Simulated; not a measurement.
Relaxation: InSb

The input file (plane waves):

```yaml
crystal:
  lattice:
    - [0.0, 3.124204, 3.124204]
    - [3.124204, 0.0, 3.124204]
    - [3.124204, 3.124204, 0.0]
  atoms:
    - { symbol: In, position: [0.0, 0.0, 0.0] }
    - { symbol: Sb, position: [0.5, 0.5, 0.5] }
  symmetry: { tolerance: 0.0003 }
kpoints:
  mp_grid: { grid: [5, 5, 5], shift: [0, 0, 0] }
magnetization:
  spin_polarized: false
scf:
  occupations: { method: fermi_dirac }
hamiltonian:
  pseudopotentials: { kind: paw }
  xc: revpbe
basis:
  ecutwfc: 420
output:
  forces: true
  stress: true
  eigenvalues: true
relax:
  max_steps: 40
  cell: {}
```

The command:

```bash
dft run input.yaml --threads 1 --pin off --max-ram 2560MiB --backend cpu --events-out ev --progress --plain --runs-dir out
```

Origin of the cell: a known structure type with other elements, at an estimated volume, so it need not be a known compound.

The smearing width isn't typed, so it takes its default of 0.1 eV.

Output (shortened):

```
Pseudopotentials: kind: paw
Pseudopotential: In, paw, valence charge 13, recommended cutoff 420 eV (normal), In.paw
Pseudopotential: Sb, paw, valence charge 15, recommended cutoff 420 eV (normal), Sb.paw
Functional definition: revPBE
  exchange = pbe_x(kappa = kappa, mu = beta*pi^2/3)
  correlation = pbe_c(beta = beta)
Crystal: 2 atoms, lattice volume = 60.989 Å³
Basis set: ecut = 420 eV, 1243 PW (Γ), exchange–correlation on 60×60×60 points (8 copies of the dense FFT grid, shifted against one another)
Bands: 18, of which v1, the nominal top of the filled ones, is band 14 counted from 1 (13 counted from 0)
Symmetry: 48 space group operations
Space group: Fm-3m (ITA 225), of the structure as read, at distance tolerance 1.2e-3 Å
k-points: 10 of 125
[… 6 lines left out …]
Initial density: superposition of atomic densities (neutral atoms: chi_scale 0, normalization atom), corrected by the library's trained network
Functional: x = revpbe(κ = 1.245, μ = 0.219515), c = pbe(β = 0.066725)
SCF iter   1: F=—  HF=-12094.441989 eV  Δρ=2.20e-3  dr2=1.56e-3
SCF iter   2: F=—  HF=-12094.440113 eV  Δρ=7.66e-4  dr2=3.06e-4
SCF iter   3: F=—  HF=-12094.440143 eV  Δρ=4.15e-4  dr2=1.09e-4
SCF iter   4: F=—  HF=-12094.440156 eV  Δρ=9.10e-5  dr2=8.03e-6
SCF iter   5: F=—  HF=-12094.440160 eV  Δρ=2.01e-5  dr2=3.67e-7
SCF iter   6: F=-12094.440161 eV  HF=-12094.440160 eV  Δρ=8.53e-6  dr2=5.57e-8
relax step   1: F+E_penalty+E_count = -12094.440161 eV  Δ(F+E_penalty+E_count) = +0.000e0 eV  max|allowed force component| = 0.0 eV/Å  Δτ_max = 0.0000 Å  P = -0.773 GPa  Ω = 60.989 Å³  (6 SCF […]
relax step   2: F+E_penalty+E_count = -12094.443183 eV  Δ(F+E_penalty+E_count) = -3.022e-3 eV  max|allowed force component| = 0.0 eV/Å  Δτ_max = 0.0000 Å  P = +0.157 GPa  Ω = 59.635 Å³  energ […]
relax step   3: F+E_penalty+E_count = -12094.443233 eV  Δ(F+E_penalty+E_count) = -4.997e-5 eV  max|allowed force component| = 0.0 eV/Å  Δτ_max = 0.0000 Å  P = -0.006 GPa  Ω = 59.859 Å³  energ […]
relax step   4: F+E_penalty+E_count = -12094.442952 eV  Δ(F+E_penalty+E_count) = +2.811e-4 eV  max|allowed force component| = 0.0 eV/Å  Δτ_max = 0.0000 Å  P = -0.005 GPa  Ω = 59.859 Å³  stress off target by 5.10e-3 GPa […]
SCF 4 converged in 6 iterations: F = -12094.442952 eV  dr2 = 2.60e-12
basis re-selected at this cell: Δ(F+E_penalty+E_count) = +2.811e-4 eV, ΔP = +0.001 GPa vs the last step (what re-selecting the basis moved, of the pressure what is left beyond the Pulay corre […]
SCF converged after 6 iterations
Free energy (F): -12094.442952 eV
Harris-Foulkes:  -12094.442952 eV  (|F-HF|=5.46e-12)
Internal energy: -12094.382632 eV  (E = F + TS)
E sigma→0 (E₀):  -12094.412792 eV
Entropy (-TS):   -0.060320 eV (-30.160 meV/atom)
Fermi energy:    9.032549 eV
--- Per-component energies (eV) ---
  E_band       = -214.301218
  E_kinetic    = 447.459332
  E_local      = -2776.168828  (includes V_loc(G=0)·N_el)
  E_nonlocal   = 728.348392
  E_hartree    = 1188.282257
  E_xc         = -353.503422
  E_vxc        = -194.088908  (∫ρ·V_xc dr)
  E_paw        = -8741.575036  (= ΣΔE_a)
  E_vpaw       = -796.415766  (= ΣTr[D̂ρ^β])
  E_aug_tail   = 0.000025  (compensation charges beyond the density's cutoff)
  E_ewald      = -2587.266761
  E_core_change = 0.041410  (= ΣΔE_core)
  E_smearing   = -0.060320  (= −TS)
  Σ components = -12094.442952   (vs F -12094.442952, Δ=0.00e0)
--- Forces (eV/Å), atoms counted from 1 ---
  atom   1  In    -0.000000     0.000000     0.000000
  atom   2  Sb     0.000000    -0.000000     0.000000
  max |Σ_I F_I| component: 0.0 eV/Å
--- Stress (GPa, compression-positive) ---
       -0.005095      -0.000000      -0.000000
       -0.000000      -0.005095      -0.000000
       -0.000000      -0.000000      -0.005095
  P = ⅓ Tr σ = -0.0051 GPa (-0.051 kbar)
--- Relaxed structure (3 steps of the walk, 3 accepted, 1 SCFs on fresh bases) ---
  F+E_penalty+E_count = -12094.442952 eV   max|allowed force component| = 0.0 eV/Å   (the final SCF, on the basis selected at the relaxed cell)
  cell:  # Å, volume = 59.8594 Å³
    - [0.0, 3.104804, 3.104804]
    - [3.104804, 0.0, 3.104804]
    - [3.104804, 3.104804, 0.0]
  atoms:
    - { symbol: In, position: [0.0, 0.0, 0.0] }
    - { symbol: Sb, position: [0.5, 0.5, 0.5] }
```

Caveats: forces of this functional can be a tenth off on datasets made under PBE; no spin-orbit coupling, though heavy elements are present; the k mesh is coarse if the cell is a metal; the relaxation held the start's symmetry, so the end may be a saddle point.

It ran for 6.6 s on 1 thread of Arm Neoverse N1, with other jobs on the host, peak memory 0.31 GiB, from the program's own first density.
